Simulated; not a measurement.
An input:

```yaml
crystal:
  lattice:
    - [2.688696544, 0.0, 0.0]
    - [-1.344348272, 2.3284795102, 0.0]
    - [0.0, 0.0, 4.3369349237]
  atoms:
    - { symbol: Rh, position: [0.3333333333, 0.6666666667, 0.25] }
    - { symbol: Rh, position: [0.6666666667, 0.3333333333, 0.75] }
hamiltonian:
  xc: pbesol
  pseudopotentials:
    kind: paw
    paw:
      Rh: "pseudopotentials/Rh.paw"
basis:
  ecutwfc: 420
  fft_grid_basis: typed
kpoints:
  mp_grid: { grid: [22, 22, 12], shift: [0, 0, 0] }
magnetization:
  spin_polarized: false
scf:
  occupations: { method: fermi_dirac, width: 0.1 }
```

and its output:

```
Warning: the record states the generating functional pbe (its physics header spells it `PBE`), which answers neither for hamiltonian.xc's functional nor for the pbesol family's — results may be inconsistent (PPs are generated against a specific XC)
Engine: dft, aarch64-unknown-linux-gnu
Pseudopotentials: kind: paw
Pseudopotential: Rh, paw, valence charge 17, recommended cutoff 420 eV (normal) 
Functional definition: PBEsol
  exchange = pbesol_x
  correlation = pbesol_c
Crystal: 2 atoms, lattice volume = 27.152 Å³
Basis set: ecut = 420 eV, 549 PW (Γ)
Bands: 21, of which v1, the nominal top of the filled ones, is band 17 counted from 1 (16 counted from 0)
Symmetry: 24 space group operations
Space group: P63/mmc (ITA 194), of the structure as read, at distance tolerance 3.0e-5 Å
k-points: 364 of 5808
Non-local potential: Rh, projectors of the file, l = 0: 3, l = 1: 2, l = 2: 2, l = 3: 1
PAW form: soft (Blöchl's): semilocal exchange-correlation on the pseudo side does not see the compensation charge
PAW frozen core: Rh, regenerated for the run's functional, and the local potential with it (the file was generated under x = pbe(κ = 0.804, μ = 0.2195149727645171), c = pbe(β = 0.06672455060314922))
PAW one-centre angular grid: Rh, 590 points (default); XC on 64 Gauss nodes
Initial density: superposition of atomic densities (neutral atoms: chi_scale 0, normalization atom), corrected by the library's trained network
Initial wavefunctions: pseudopotential atomic-orbital guess
Functional: x = pbesol(κ = 0.804, μ = 0.12345679012345678), c = pbesol(β = 0.046)
SCF iter   1: F=—  HF=-12677.468735 eV  |F-HF|=—  |Δ(HF+E_count)|=         —  Δρ=1.25e-2  dr2=2.71e-2  ethr=1.77e-3  ⟨swp⟩=4.7  Hψ=29490  notcnv=0
SCF iter   2: F=—  HF=-12677.465105 eV  |F-HF|=—  |Δ(HF+E_count)|=   3.63e-3  Δρ=6.57e-3  dr2=7.38e-3  ethr=7.96e-5  ⟨swp⟩=1.7  Hψ=12965  notcnv=0
SCF iter   3: F=—  HF=-12677.462984 eV  |F-HF|=—  |Δ(HF+E_count)|=   2.12e-3  Δρ=4.23e-4  dr2=1.74e-5  ethr=2.17e-5  ⟨swp⟩=2.0  Hψ=10730  notcnv=0
SCF iter   4: F=—  HF=-12677.463002 eV  |F-HF|=—  |Δ(HF+E_count)|=   1.78e-5  Δρ=7.25e-5  dr2=3.17e-7  ethr=5.11e-8  ⟨swp⟩=2.3  Hψ=13148  notcnv=0
iter 5 did not close the SCF: its close was put off for the readings that it lacked (scf_convergence_deferred on its scf_iter line)
SCF iter   5: F=-12677.463002 eV  HF=-12677.463002 eV  |F-HF|=8.49e-9  |Δ(HF+E_count)|=   3.77e-8  Δρ=1.09e-5  dr2=1.41e-8  ethr=9.33e-10  ⟨swp⟩=2.3  Hψ=14101  notcnv=0
SCF iter   6: F=-12677.463002 eV  HF=-12677.463002 eV  |F-HF|=7.53e-10  |Δ(HF+E_count)|=   3.31e-9  Δρ=3.74e-6  dr2=1.21e-9  ethr=4.14e-11  ⟨swp⟩=1.0  Hψ=22652  notcnv=0
SCF 1 converged in 6 iterations: F = -12677.463002 eV  dr2 = 1.21e-9
SCF converged after 6 iterations
Free energy (F): -12677.463002 eV
Harris-Foulkes:  -12677.463002 eV  (|F-HF|=7.53e-10)
Internal energy: -12677.356981 eV  (E = F + TS)
E sigma→0 (E₀):  -12677.409991 eV
Entropy (-TS):   -0.106021 eV (-53.010 meV/atom)
Fermi energy:    22.707716 eV
--- Per-component energies (eV) ---
  E_band       = -163.561410
  E_kinetic    = 1147.368767
  E_local      = -3097.353863  (includes V_loc(G=0)·N_el)
  E_nonlocal   = 712.841878
  E_hartree    = 1086.626382
  E_xc         = -441.532004
  E_vxc        = -556.342959  (∫ρ·V_xc dr)
  E_paw        = -7047.707593  (= ΣΔE_a)
  E_vpaw       = -543.329812  (= ΣTr[D̂ρ^β])
  E_aug_tail   = 0.001599  (compensation charges beyond the density's cutoff)
  E_ewald      = -5038.154547
  E_core_change = 0.552399  (= ΣΔE_core)
  E_smearing   = -0.106021  (= −TS)
  E_closure    = 0.000000  (closes the sum)
  Σ components = -12677.463002   (vs F -12677.463002, Δ=0.00e0)
```

Cost: the run behind this (2 atoms in its input) took 4 s on 2 threads of Arm Neoverse V1. The host was shared, and the program was a development build.
